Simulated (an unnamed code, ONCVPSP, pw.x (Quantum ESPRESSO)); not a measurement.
# pw.x on fcc Mo: one setting changed

Potential: optimised norm-conserving Vanderbilt (ONCV), ONCVPSP 4.0.1.1 (patched build), PBE; core [Ar] 3d10, reference 4s2 4p6 4d5 5s1; waves: 4s+5s: rc 1.70 bohr, ncon 5, nbas 9, qcut 7.3 1/bohr, 2 projectors; 4p: rc 1.50 bohr, ncon 3, nbas 6, qcut 7.2 1/bohr, 1 projector; 4d: rc 2.20 bohr, ncon 4, nbas 9, qcut 7.2 1/bohr, 1 projector; local part: polynomial inside 1.25 bohr (lpopt 1, dvloc0 0 Ha); core correction: Teter function, fcfact 2.5, rcfact 1.45.

The reference run (k-mesh 14³, cutoffs 60/240 Ry, Fermi–Dirac 0.01 Ry, mixing_beta 0.4, conv_thr 1e-9, no spin) gives 0.01 GPa at 16.027 Å³/atom, where all-electron LAPW gives 0.44 GPa. This run, with its own iteration cap, changes electron_maxstep to 4, a wrong or extreme entry chosen on purpose.

```
&control
  calculation='scf', prefix='x', pseudo_dir='./', outdir='./tmp', tstress=.true., disk_io='none'
/
&system
  ibrav=0, nat=1, ntyp=1, ecutwfc=60, ecutrho=240, nbnd=15,
  occupations='smearing', smearing='fd', degauss=0.01
/
&electrons
  conv_thr=1e-09, mixing_beta=0.4, electron_maxstep=4
/
ATOMIC_SPECIES
Mo 1.0 Mo.UPF
CELL_PARAMETERS angstrom
  0.00000000 2.00112437 2.00112437
  2.00112437 0.00000000 2.00112437
  2.00112437 2.00112437 0.00000000
ATOMIC_POSITIONS crystal
Mo 0.0000 0.0000 0.0000
K_POINTS automatic
14 14 14 0 0 0
```

```bash
pw.x < Mo.scf.in > Mo.scf.out
```

Q: How does the run end?

A: It does not reach self-consistency within its iteration cap.

```
Message from routine setup:
     using ibrav=0 with symmetry is DISCOURAGED, use correct ibrav instead
     lattice parameter (alat)  =       5.3480  a.u.
     unit-cell volume          =     108.1556 (a.u.)^3
     number of electrons       =        14.00
     number of Kohn-Sham states=           15
     kinetic-energy cutoff     =      60.0000  Ry
     charge density cutoff     =     240.0000  Ry
     scf convergence threshold =      1.0E-09
     Exchange-correlation= PBE
     number of k points=   104  Fermi-Dirac smearing, width (Ry)=  0.0100
     iteration #  1     ecut=    60.00 Ry     beta= 0.40
     total energy              =    -141.06623502 Ry
     estimated scf accuracy    <       0.11734798 Ry
     iteration #  2     ecut=    60.00 Ry     beta= 0.40
     total energy              =    -141.07322619 Ry
     estimated scf accuracy    <       0.01115535 Ry
     iteration #  3     ecut=    60.00 Ry     beta= 0.40
     total energy              =    -141.07441624 Ry
     estimated scf accuracy    <       0.00093436 Ry
     iteration #  4     ecut=    60.00 Ry     beta= 0.40
     total energy              =    -141.07446734 Ry
     estimated scf accuracy    <       0.00004684 Ry
     convergence NOT achieved after   4 iterations: stopping
     Message from routine punch:
     Nothing written, as per user request (disk_io='none')
```

The run took about 9.4 s on one core of a shared host (Neoverse-V2, 96 threads, 742 GiB, load 33).

The version of Quantum ESPRESSO was 7.5.
